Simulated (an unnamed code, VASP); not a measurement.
## ZrO2 in VASP and in the unnamed code

```
CELL_PARAMETERS angstrom
0.13698 2.59263 2.59263
2.59263 0.13698 2.59263
2.59263 2.59263 0.13698
ATOMIC_POSITIONS crystal
Zr 0.00000 0.00000 0.00000
O 0.24699 0.24699 0.24699
O 0.75301 0.75301 0.75301
```

Change from the starting cell: epitaxial_111 strain -3.5%.

Alike in both runs: task single point; functional PBE; k mesh 8 × 8 × 8; occupations fermi-dirac, width 0.02 eV; no spin polarisation.

|  | VASP | unnamed code |
| --- | --- | --- |
| version | VASP 6.6.1 | unnamed code |
| potentials or method | VASP PAW PBE potentials, release 64 (Zr_sv, O) | plane waves, PAW |
| plane-wave cutoff (eV) | 520 | 420 |
| valence electrons in the cell | 24 | 24 |

|  | VASP | unnamed code | unnamed code less VASP |
| --- | --- | --- | --- |
| gap on the k mesh at the Fermi level (eV) | 3.46 | 3.47 | +0.009 |
| pressure (GPa) | 12.1 | 11.7 | -0.37 |
| largest component of the traceless stress (GPa) | 3.84 | 3.77 | -0.065 |
| rms of the force components (eV/Å) | 0.025 | 0.021 | -0.0038 |

Atom by atom the forces differ by 0.004 eV/Å (rms over components).

A k mesh can miss the band edges.

Run times:

|  | VASP | unnamed code |
| --- | --- | --- |
| wall time | not given | 0.73 s |
| run on | 1 core | 4 threads |
| processor | AMD EPYC 9R45 (Zen 5) | not recorded |
| launch command | `mpirun -np 1 vasp_std > vasp.out` | `dft run input.yaml --threads 4 --pin off --max-ram 3686MiB --backend cpu --events-out ev --progress --plain --runs-dir out` |

Each run was timed once on a shared host, so it is rough. A time includes anything else that the run computed. The unnamed code was a development build. These times show the scale of the cost.
